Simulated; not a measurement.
Cd3P2: rattling a relaxed structure

It was reached by relaxing an invented guess, and it needn't be the stable form of this composition.

Level of theory: DFT PBE, scalar-relativistic, plane waves, PAW. Settings: cutoff 420 eV, Γ-centred mesh 4×8×8 on the computed 10-atom cell, Gaussian smearing of 0.10 eV; no spin polarisation.

The cell below (10 atoms, space group Aea2 (No. 41)) is relaxed within its symmetry.

```yaml
crystal:
  lattice:
    - [12.27658, 0.00000, 0.00000]
    - [0.00000, 3.16281, 3.15400]
    - [0.00000, -3.16281, 3.15400]
  atoms:
    - { symbol: Cd, position: [0.50000, 0.96660, 0.96660] }
    - { symbol: Cd, position: [0.20200, 0.98686, 0.82546] }
    - { symbol: Cd, position: [0.70200, 0.32546, 0.48686] }
    - { symbol: Cd, position: [0.00000, 0.46660, 0.46660] }
    - { symbol: Cd, position: [0.29800, 0.48686, 0.32546] }
    - { symbol: Cd, position: [0.79800, 0.82546, 0.98686] }
    - { symbol: P, position: [0.38079, 0.98764, 0.48160] }
    - { symbol: P, position: [0.88080, 0.98160, 0.48764] }
    - { symbol: P, position: [0.61921, 0.48160, 0.98764] }
    - { symbol: P, position: [0.11921, 0.48764, 0.98160] }
```

For the test it was strained at random (σ = 1.5 % a component), the atoms were moved at random (σ = 0.05 Å), and all was relaxed again on a coarse 6×6×2 mesh (in the run’s order of axes) with 0.20 eV smearing, with no symmetry imposed.

**Question.** What happens?

**Answer.** It returns, within 1 meV/atom of the unmoved cell on that mesh and with the same symmetry when read at 0.1 Å (P1 at 0.01 Å, so small strains and shifts remain). No instability shows in this cell; modes of other wave vectors, which need another repeat, aren't tested.

Wall time of the runs with 10 atoms in the input, where recorded: PBE single point, 8.3 s; PBE cell relaxation (2 runs), 69 to 70 s each. They ran on 4 threads of Arm Neoverse V2. Launch command: `dft run input.yaml --threads 4 --pin off --max-ram 8192MiB --backend cpu --events-out ev --progress --plain --runs-dir out`. This isn't a like-for-like benchmark. The hosts were shared, and the program was a development build.
